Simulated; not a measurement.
# Al4Cr: a scan of SCF settings, part 2 of 2

Wanted: the cost and the effect of other mixers, smearings and limits on one cell of Al4Cr. We look at Al₄Cr: a strained cell with displaced atoms (not relaxed), with 15 atoms per cell.

DFT PBE, PAW, plane waves, scalar-relativistic.

**5. Broyden, β 0.3, history 3, no preconditioner**

Input file input.yaml:

```yaml
crystal:
  lattice:
    - [5.331966, -0.159562, -0.072653]
    - [2.935348, -8.790458, 0.123286]
    - [1.020731, 0.063739, -4.9151]
  atoms:
    - { symbol: Cr, position: [0.259565, 0.302552, 0.180496] }
    - { symbol: Cr, position: [0.568516, 0.716956, 0.149349] }
    - { symbol: Al, position: [0.365306, 0.958527, 0.9658] }
    - { symbol: Cr, position: [0.781468, 0.996438, 0.817099] }
    - { symbol: Al, position: [0.62357, 0.979511, 0.377868] }
    - { symbol: Al, position: [0.767474, 0.210592, 0.136281] }
    - { symbol: Al, position: [0.997003, 0.746021, 0.082011] }
    - { symbol: Al, position: [0.481061, 0.261676, 0.657628] }
    - { symbol: Al, position: [0.719294, 0.746916, 0.657171] }
    - { symbol: Al, position: [0.953821, 0.146147, 0.566018] }
    - { symbol: Al, position: [0.084222, 0.865165, 0.540244] }
    - { symbol: Al, position: [0.851567, 0.442299, 0.445392] }
    - { symbol: Al, position: [0.264096, 0.526509, 0.488624] }
    - { symbol: Al, position: [0.992552, 0.435115, 0.918336] }
    - { symbol: Al, position: [0.506406, 0.485653, 0.890242] }
hamiltonian:
  xc: pbe
  pseudopotentials: { kind: paw }
basis:
  ecutwfc: 420
kpoints:
  mp_grid: { grid: [3, 2, 3] }
scf:
  occupations: { method: gaussian, width: 0.1 }
  lower_state_search: "off"
  algorithm: density_mixing
  max_iter: 70
  mixing: { algorithm: broyden, ndim: 3, beta: 0.3, preconditioner: none }
output:
  forces: true
  stress: true
```

The run is started by

```sh
dft run input.yaml --threads 2 --pin off --max-ram 5120MiB --backend cpu --events-out ev --progress --plain --runs-dir out
```

Standard output:

```text
[... 23 lines as in an earlier run ...]
SCF iter   1: F=—  HF=-16577.343427 eV  |F-HF|=—  |Δ(HF+E_count)|=         —  Δρ=8.68e-3  dr2=2.09e-1  ethr=1.77e-3  ⟨swp⟩=7.0  Hψ=2473  notcnv=0
SCF iter   2: F=—  HF=-16577.595132 eV  |F-HF|=—  |Δ(HF+E_count)|=   2.52e-1  Δρ=4.18e-2  dr2=7.82e0  ethr=2.68e-4  ⟨swp⟩=2.3  Hψ=916  notcnv=0  defer=69  κ⁻¹=1.0e0(r=1)
SCF iter   3: F=—  HF=-16577.349830 eV  |F-HF|=—  |Δ(HF+E_count)|=   2.45e-1  Δρ=1.12e-2  dr2=5.24e-1  ethr=2.68e-4  ⟨swp⟩=2.0  Hψ=728  notcnv=0  defer=69  κ⁻¹=1.7e-2(r=2)
SCF iter   4: F=—  HF=-16577.333593 eV  |F-HF|=—  |Δ(HF+E_count)|=   1.62e-2  Δρ=6.47e-3  dr2=1.70e-1  ethr=2.68e-4  ⟨swp⟩=1.7  Hψ=632  notcnv=0  defer=44  κ⁻¹=2.2e-3(r=3)
[... 31 lines left out ...]
SCF iter  36: F=—  HF=-16577.327990 eV  |F-HF|=—  |Δ(HF+E_count)|=   2.65e-9  Δρ=7.59e-6  dr2=1.36e-7  ethr=1.37e-10  ⟨swp⟩=2.0  Hψ=538  notcnv=0  κ⁻¹=3.0e-2(r=3)
SCF iter  37: F=—  HF=-16577.327990 eV  |F-HF|=—  |Δ(HF+E_count)|=   5.01e-9  Δρ=8.31e-6  dr2=2.09e-7  ethr=1.28e-10  ⟨swp⟩=3.0  Hψ=1306  notcnv=0  κ⁻¹=2.5e-2(r=3)
SCF iter  38: F=-16577.327990 eV  HF=-16577.327990 eV  |F-HF|=1.25e-8  |Δ(HF+E_count)|=   3.55e-9  Δρ=4.92e-6  dr2=3.04e-8  ethr=1.28e-10  ⟨swp⟩=2.0  Hψ=1283  notcnv=0
SCF 1 converged in 38 iterations: F = -16577.327990 eV  dr2 = 3.04e-8
SCF converged after 38 iterations
[... 1 line as in an earlier run ...]
Free energy (F): -16577.327990 eV
Harris-Foulkes:  -16577.327990 eV  (|F-HF|=1.25e-8)
Internal energy: -16577.277311 eV  (E = F + TS)
E sigma→0 (E₀):  -16577.302650 eV
Entropy (-TS):   -0.050679 eV (-3.379 meV/atom)
Fermi energy:    9.464185 eV
[... 37 lines left out: energy terms, forces, stress ...]
```

Wall time 8.4 s (2 threads of Intel Xeon 6975P-C (Granite Rapids), shared host); peak memory 0.6 GiB.

It takes 38 iterations (default 8). Against the default run: the same free energy.

**6. MSR1 mixing, preconditioner LDOS**

input.yaml: that of step 5 with these lines changed.

```diff
@@ -33,3 +33,3 @@
   max_iter: 70
-  mixing: { algorithm: broyden, ndim: 3, beta: 0.3, preconditioner: none }
+  mixing: { algorithm: msr1, preconditioner: ldos }
 output:
```

The run is started by

```sh
dft run input.yaml --threads 2 --pin off --max-ram 5120MiB --backend cpu --events-out ev --progress --plain --runs-dir out
```

Standard output:

```text
[... 23 lines as in an earlier run ...]
SCF iter   1: F=—  HF=-16577.343476 eV  |F-HF|=—  |Δ(HF+E_count)|=         —  Δρ=8.68e-3  dr2=2.09e-1  ethr=1.77e-3  ⟨swp⟩=6.9  Hψ=2473  notcnv=0
SCF iter   2: F=—  HF=-16577.340852 eV  |F-HF|=—  |Δ(HF+E_count)|=   2.62e-3  Δρ=6.17e-3  dr2=1.14e-1  ethr=2.68e-4  ⟨swp⟩=3.0  Hψ=924  notcnv=0  defer=11
SCF iter   3: F=—  HF=-16577.328824 eV  |F-HF|=—  |Δ(HF+E_count)|=   1.20e-2  Δρ=2.02e-3  dr2=1.24e-2  ethr=1.46e-4  ⟨swp⟩=2.3  Hψ=652  notcnv=0  defer=11
SCF iter   4: F=—  HF=-16577.328059 eV  |F-HF|=—  |Δ(HF+E_count)|=   7.65e-4  Δρ=6.28e-4  dr2=1.17e-3  ethr=1.59e-5  ⟨swp⟩=2.0  Hψ=561  notcnv=0  defer=11
[... 2 lines left out ...]
SCF iter   7: F=—  HF=-16577.327990 eV  |F-HF|=—  |Δ(HF+E_count)|=   1.67e-6  Δρ=2.08e-5  dr2=1.62e-6  ethr=4.20e-8  ⟨swp⟩=1.0  Hψ=473  notcnv=0
SCF iter   8: F=—  HF=-16577.327990 eV  |F-HF|=—  |Δ(HF+E_count)|=   1.89e-7  Δρ=1.29e-5  dr2=5.86e-7  ethr=2.08e-9  ⟨swp⟩=2.8  Hψ=783  notcnv=0
SCF iter   9: F=-16577.327990 eV  HF=-16577.327990 eV  |F-HF|=4.59e-8  |Δ(HF+E_count)|=   3.02e-8  Δρ=4.07e-6  dr2=5.70e-8  ethr=1.28e-10  ⟨swp⟩=3.0  Hψ=1540  notcnv=0
SCF 1 converged in 9 iterations: F = -16577.327990 eV  dr2 = 5.70e-8
SCF converged after 9 iterations
Free energy (F): -16577.327990 eV
Harris-Foulkes:  -16577.327990 eV  (|F-HF|=4.59e-8)
Internal energy: -16577.277311 eV  (E = F + TS)
E sigma→0 (E₀):  -16577.302650 eV
Entropy (-TS):   -0.050678 eV (-3.379 meV/atom)
Fermi energy:    9.464199 eV
[... 37 lines left out: energy terms, forces, stress ...]
```

Run time: 3.3 s. Hardware: 2 threads of Intel Xeon 6975P-C (Granite Rapids), shared host; peak memory 0.62 GiB.

It takes 9 iterations (default 8). Against the default run: the same free energy.

**7. Iteration limit 15**

input.yaml: that of step 6 with these lines changed.

```diff
@@ -31,5 +31,3 @@
   lower_state_search: "off"
-  algorithm: density_mixing
-  max_iter: 70
-  mixing: { algorithm: msr1, preconditioner: ldos }
+  max_iter: 15
 output:
```

The run is started by

```sh
dft run input.yaml --threads 2 --pin off --max-ram 5120MiB --backend cpu --events-out ev --progress --plain --runs-dir out
```

Standard output:

```text
[... 23 lines as in an earlier run ...]
SCF iter   1: F=—  HF=-16577.343476 eV  |F-HF|=—  |Δ(HF+E_count)|=         —  Δρ=8.68e-3  dr2=2.09e-1  ethr=1.77e-3  ⟨swp⟩=6.9  Hψ=2473  notcnv=0
preconditioner: auto → Kerker (q_TF=auto, 2.283 Å⁻¹)  [metal: Δε(μ)=0.021 eV  Ē_g=5.429 eV  σ=0.100 eV  W_gap=0.12  n_scr=42 (ndim 8)  ℏωp=18.1 eV  f_vac=0.000  D(μ)=9.36/eV (n_scr^D=78)]
SCF iter   2: F=—  HF=-16577.331153 eV  |F-HF|=—  |Δ(HF+E_count)|=   1.23e-2  Δρ=3.42e-3  dr2=2.89e-2  ethr=2.68e-4  ⟨swp⟩=1.0  Hψ=630  notcnv=0
SCF iter   3: F=—  HF=-16577.328293 eV  |F-HF|=—  |Δ(HF+E_count)|=   2.86e-3  Δρ=1.02e-3  dr2=3.13e-3  ethr=3.70e-5  ⟨swp⟩=1.7  Hψ=628  notcnv=0
SCF iter   4: F=—  HF=-16577.327964 eV  |F-HF|=—  |Δ(HF+E_count)|=   3.28e-4  Δρ=1.80e-4  dr2=1.30e-4  ethr=4.01e-6  ⟨swp⟩=2.6  Hψ=733  notcnv=0
SCF iter   5: F=—  HF=-16577.327932 eV  |F-HF|=—  |Δ(HF+E_count)|=   3.29e-5  Δρ=6.34e-5  dr2=1.34e-5  ethr=1.66e-7  ⟨swp⟩=2.7  Hψ=764  notcnv=0
SCF iter   6: F=—  HF=-16577.327990 eV  |F-HF|=—  |Δ(HF+E_count)|=   5.81e-5  Δρ=1.96e-5  dr2=1.09e-6  ethr=1.72e-8  ⟨swp⟩=2.7  Hψ=859  notcnv=0
SCF iter   7: F=—  HF=-16577.327990 eV  |F-HF|=—  |Δ(HF+E_count)|=   1.39e-7  Δρ=6.62e-6  dr2=1.18e-7  ethr=1.28e-10  ⟨swp⟩=4.0  Hψ=1599  notcnv=0
SCF iter   8: F=-16577.327990 eV  HF=-16577.327990 eV  |F-HF|=7.80e-9  |Δ(HF+E_count)|=   1.78e-8  Δρ=1.84e-6  dr2=1.05e-8  ethr=1.28e-10  ⟨swp⟩=3.6  Hψ=1376  notcnv=0
SCF 1 converged in 8 iterations: F = -16577.327990 eV  dr2 = 1.05e-8
SCF converged after 8 iterations
Free energy (F): -16577.327990 eV
Harris-Foulkes:  -16577.327990 eV  (|F-HF|=7.80e-9)
Internal energy: -16577.277310 eV  (E = F + TS)
E sigma→0 (E₀):  -16577.302650 eV
Entropy (-TS):   -0.050679 eV (-3.379 meV/atom)
Fermi energy:    9.464199 eV
[... 37 lines left out: energy terms, forces, stress ...]
```

It took 2.8 s on 2 threads of Intel Xeon 6975P-C (Granite Rapids), shared host; peak memory 0.62 GiB.

8 iterations, as in the default run; the same free energy.

**8. Direct minimisation**

input.yaml: that of step 7 with these lines changed.

```diff
@@ -31,3 +31,4 @@
   lower_state_search: "off"
-  max_iter: 15
+  algorithm: direct_min
+  max_iter: 150
 output:
```

The run is started by

```sh
dft run input.yaml --threads 2 --pin off --max-ram 5120MiB --backend cpu --events-out ev --progress --plain --runs-dir out
```

Standard output:

```text
[... 23 lines as in an earlier run ...]
SCF iter   1: F=—  HF=-16577.343083 eV  |F-HF|=—  |Δ(HF+E_count)|=         —  Δρ=8.09e-3  dr2=1.68e-1  ethr=1.77e-3  ⟨swp⟩=13.2  Hψ=3160  notcnv=0
preconditioner: auto → Kerker (q_TF=auto, 2.283 Å⁻¹)  [metal: Δε(μ)=0.020 eV  Ē_g=5.429 eV  σ=0.100 eV  W_gap=0.11  n_scr=42 (ndim 8)  ℏωp=18.1 eV  f_vac=0.000  D(μ)=9.37/eV (n_scr^D=78)]
iter 2 solved again at ethr=1.00e-5 eV; its pass at ethr=2.15e-4 eV (dr2=7.81e-3 eV) is discarded
SCF iter   2: F=—  HF=-16577.330157 eV  |F-HF|=—  |Δ(HF+E_count)|=   1.29e-2  Δρ=1.24e-3  dr2=8.77e-3  ethr=1.00e-5  ⟨swp⟩=3.9  Hψ=2426  notcnv=0
SCF iter   3: F=—  HF=-16577.328191 eV  |F-HF|=—  |Δ(HF+E_count)|=   1.97e-3  Δρ=3.63e-4  dr2=1.43e-3  ethr=1.00e-5  ⟨swp⟩=2.7  Hψ=947  notcnv=0
SCF iter   4: F=—  HF=-16577.327970 eV  |F-HF|=—  |Δ(HF+E_count)|=   2.21e-4  Δρ=1.13e-4  dr2=4.21e-5  ethr=1.84e-6  ⟨swp⟩=2.0  Hψ=939  notcnv=0
SCF iter   5: F=—  HF=-16577.327990 eV  |F-HF|=—  |Δ(HF+E_count)|=   2.05e-5  Δρ=3.26e-5  dr2=5.54e-6  ethr=5.40e-8  ⟨swp⟩=4.7  Hψ=1374  notcnv=0
SCF iter   6: F=—  HF=-16577.327990 eV  |F-HF|=—  |Δ(HF+E_count)|=   5.08e-7  Δρ=1.62e-5  dr2=6.73e-7  ethr=7.10e-9  ⟨swp⟩=3.0  Hψ=1048  notcnv=0
SCF iter   7: F=-16577.327990 eV  HF=-16577.327990 eV  |F-HF|=3.06e-8  |Δ(HF+E_count)|=   1.28e-7  Δρ=1.86e-6  dr2=3.21e-8  ethr=8.63e-10  ⟨swp⟩=3.1  Hψ=975  notcnv=0
SCF 1 converged in 7 iterations: F = -16577.327990 eV  dr2 = 3.21e-8
  Residual-converged pass: ⟨swp⟩=4.0  Hψ=1312  notcnv=0  max |occ|·‖R‖ = 5.8e-6 eV (tolerance 6.7e-6 eV)  dr2=3.00e-8  dr2_onsite=1.74e-9  max |Δocc| = 1.9e-9
SCF converged after 7 iterations
Stability not checked: this state was not tested for a lower state beside it, because a direct minimisation reached the state, and no test of it is asked (direct_minimisation; see scf.lower_state_search)
Free energy (F): -16577.327990 eV
Harris-Foulkes:  -16577.327990 eV  (|F-HF|=3.06e-8)
Internal energy: -16577.277311 eV  (E = F + TS)
E sigma→0 (E₀):  -16577.302650 eV
Entropy (-TS):   -0.050679 eV (-3.379 meV/atom)
Fermi energy:    9.464199 eV
[... 42 lines left out: energy terms, forces, stress, bands ...]
```

Run time: 13 s. Hardware: 2 threads of Intel Xeon 6975P-C (Granite Rapids), shared host; peak memory 0.74 GiB.

Compared with step 2: the same free energy; 7 iterations in place of 8.

**9. Comparison**

| step | settings | iterations | time | against the default run |
| --- | --- | --- | --- | --- |
| 2 | default SCF settings | 8 | 3.9 s | reference |
| 3 | Broyden, β 0.3, history 8, no preconditioner | 12 | 3.3 s | the same free energy |
| 4 | Fermi–Dirac width 0.0005 eV, no switch to direct minimisation | 7 | 2.6 s | free energy shifted by +2.0 meV/atom, zero-width estimate shifted by +0.3 meV/atom, forces change by up to 0.078 eV/Å |
| 5 | Broyden, β 0.3, history 3, no preconditioner | 38 | 8.4 s | the same free energy |
| 6 | MSR1 mixing, preconditioner LDOS | 9 | 3.3 s | the same free energy |
| 7 | iteration limit 15 | 8 | 2.8 s | the same free energy |
| 8 | direct minimisation | 7 | 13 s | the same free energy |

Decimal logarithm of the largest residual (eV) by iteration, counted through all cycles of a run:

```
iteration  step 2  step 3  step 4  step 5  step 6  step 7  step 8
        1    -0.7    -0.7    -0.6    -0.7    -0.7    -0.7    -0.8
        2    -1.5     0.9    -1.4     0.9    -0.9    -1.5    -2.1
        3    -2.5    -0.3    -2.8    -0.3    -1.9    -2.5    -2.8
        4    -3.9    -0.8    -4.2    -0.8    -2.9    -3.9    -4.4
        5    -4.9    -1.1    -5.3    -1.1    -4.2    -4.9    -5.3
        8    -8.0    -3.6       -    -1.6    -6.2    -8.0       -
       11       -    -6.2       -    -3.3       -       -       -
       14       -       -       -    -2.3       -       -       -
       18       -       -       -    -4.7       -       -       -
       21       -       -       -    -3.8       -       -       -
       25       -       -       -    -4.6       -       -       -
       28       -       -       -    -6.1       -       -       -
       31       -       -       -    -6.0       -       -       -
       35       -       -       -    -6.4       -       -       -
       38       -       -       -    -7.5       -       -       -
```

**10. Outcome**

The summary covers parts 1 to 2.

```
                                                                                             quantity                                                                          value
                                                                                          default run                                        8 iterations, with no gap on the k-mesh
fewest iterations to that state among the runs shown (an iteration of direct minimisation costs more)                                                        7 (direct minimisation)
                                                                                most iterations to it                              38 (Broyden, β 0.3, history 3, no preconditioner)
                                          runs that end in another state, among changes of path alone                                                                              0
                               largest shift of the free energy by occupations, cutoff, mesh or field  +2.0 meV/atom (Fermi–Dirac width 0.0005 eV, no switch to direct minimisation)
```

In words: 6 runs solve the same problem and reach the default's state, in 7 to 38 iterations: there the settings change the path, not the answer. Occupations, cutoff, mesh and fields change the problem that is solved, not just the path; the largest shift here is that of “Fermi–Dirac width 0.0005 eV, no switch to direct minimisation”. Other settings tried on this cell gave no result: cutoff in an unknown unit (input refused); linear mixing, β 0.3, no preconditioner (not converged after 70 iterations, cycles); linear mixing, β 0.2, no preconditioner (not converged after 70 iterations, cycles). Counts include iterations that the program adds to test a close, so a difference of one or two ranks nothing. The starting density is a sum of atomic densities corrected by a trained network, so it is already close to self-consistency.
